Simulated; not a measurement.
# Si, omega (AlB2-type): geometry optimisation

Level of theory: DFT, revPBE, plane waves (420 eV) with PAW, scalar-relativistic. The PAW files were generated under PBE, with cores re-solved for the functional.

k-point mesh 8×8×12, Fermi-Dirac smearing 0.1 eV, no spin polarisation. Cell and atoms relax.

Starting structure:

```yaml
crystal:
  lattice:
    - [4.39430, 0.00000, 0.00000]
    - [-2.19715, 3.80557, 0.00000]
    - [0.00000, 0.00000, 2.69371]
  atoms:
    - { symbol: Si, position: [0.00000, 0.00000, 0.00000] }
    - { symbol: Si, position: [0.33333, 0.66667, 0.50000] }
    - { symbol: Si, position: [0.66667, 0.33333, 0.50000] }
```

Q: What cell does the relaxation end in?

A: P6/mmm with a = 4.489 Å, c = 2.570 Å (c/a = 0.573); 14.95 Å³ per atom against 15.02 at the start (-0.4 %).

Q: How much energy does the relaxation gain?

A: 17.2 meV per atom.

Path of the relaxation (the plane waves are chosen anew near the end, which can shift the energy a little):

```json
{"step": "0", "E − E(final) (meV/atom)": "17.20", "V (Å³/atom)": "15.015", "P (GPa)": "-0.73", "max force (eV/Å)": "0.000"}
{"step": "1", "E − E(final) (meV/atom)": "12.70", "V (Å³/atom)": "14.888", "P (GPa)": "0.06", "max force (eV/Å)": "0.000"}
{"step": "2", "E − E(final) (meV/atom)": "5.61", "V (Å³/atom)": "14.884", "P (GPa)": "0.13", "max force (eV/Å)": "0.000"}
{"step": "3", "E − E(final) (meV/atom)": "0.17", "V (Å³/atom)": "15.029", "P (GPa)": "-0.47", "max force (eV/Å)": "0.000"}
{"step": "4", "E − E(final) (meV/atom)": "0.05", "V (Å³/atom)": "14.923", "P (GPa)": "0.19", "max force (eV/Å)": "0.000"}
{"step": "5", "E − E(final) (meV/atom)": "0.04", "V (Å³/atom)": "14.953", "P (GPa)": "0.00", "max force (eV/Å)": "0.000"}
{"step": "6", "E − E(final) (meV/atom)": "0.00", "V (Å³/atom)": "14.953", "P (GPa)": "0.01", "max force (eV/Å)": "0.000"}
```

The revPBE relaxation behind this (3 atoms in its input) took 6.4 s on 2 threads (processor not recorded). The program was a development build.
